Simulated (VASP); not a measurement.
Input of a VASP 6.6.1 run:

INCAR

```
ALGO = Normal
EDIFF = 1E-6
ENCUT = 520
GGA = PE
ISIF = 2
ISMEAR = -1
LASPH = True
LCHARG = True
LELF = True
LREAL = False
LVHAR = True
LWAVE = False
NBANDS = 15
NELM = 100
PREC = Accurate
SIGMA = 0.05
```

Contents of KPOINTS:

```
k-points
0
Gamma
  14 14 14
```

Contents of POSCAR:

```
MgF2
1.0
    0.0000000000      2.4996461345      2.4996461345
    2.4996461345      0.0000000000      2.4996461345
    2.4996461345      2.4996461345      0.0000000000
Mg F
1 2
Direct
    0.0000000000      0.0000000000      0.0000000000
    0.2500000000      0.2500000000      0.2500000000
    0.7500000000      0.7500000000      0.7500000000
```

Potentials or basis: VASP PAW PBE potentials, release 64 (Mg, F).

The run is started by

```sh
$ cat potpaw_PBE.64/Mg/POTCAR potpaw_PBE.64/F/POTCAR > POTCAR
$ mpirun -np 1 vasp_std > vasp.out
```

Problem. Predict the band gap on the k mesh.

Solution. 6.14 eV, indirect (least direct gap 6.78 eV).

Problem. Estimate the pressure.

Solution. -0.9 GPa.

A k mesh can miss the band edges.

Time and hardware: the PBE single point behind this (3 atoms in its input) needed 20 s of wall time on one MPI rank of Intel Xeon 6975P-C (Granite Rapids). The host was shared with other jobs.
